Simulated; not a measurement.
Crystal: Co, fcc type, 1 atom in the cell.

Method: r²SCAN, all-electron LAPW, point nucleus (development build).

k-mesh 17×17×17 Γ-centred; Fermi–Dirac smearing of 0.1 eV; no spin polarisation.

The fit to the energies gives V₀ = 9.950 Å³/atom (a₀ = 3.414 Å), B₀ = 283 GPa, B₀′ = 4.74.

What pressure does the program print at V = 10.107 Å³/atom, and how far above the lowest computed point (V = 9.798 Å³/atom) does the energy lie?

-4.28 GPa and 0.01 meV/atom. All points:

```
V (Å³/atom)   a (Å)  E − E(min) (meV/atom)  P (GPa)
      9.488  3.3606                  18.63    15.07
      9.798  3.3967                   0.00     4.53
     10.107  3.4321                   0.01    -4.28
     10.416  3.4668                  15.61   -11.66
     10.726  3.5008                  44.26   -17.82
```

This cubic structure is a model: it isn't the usual form of the substance at ambient conditions, and such phases are metastable or hypothetical. The real material is magnetic: without spin this is a model state, and volume, stiffness and gap can lie far from those of the magnetic ground state.
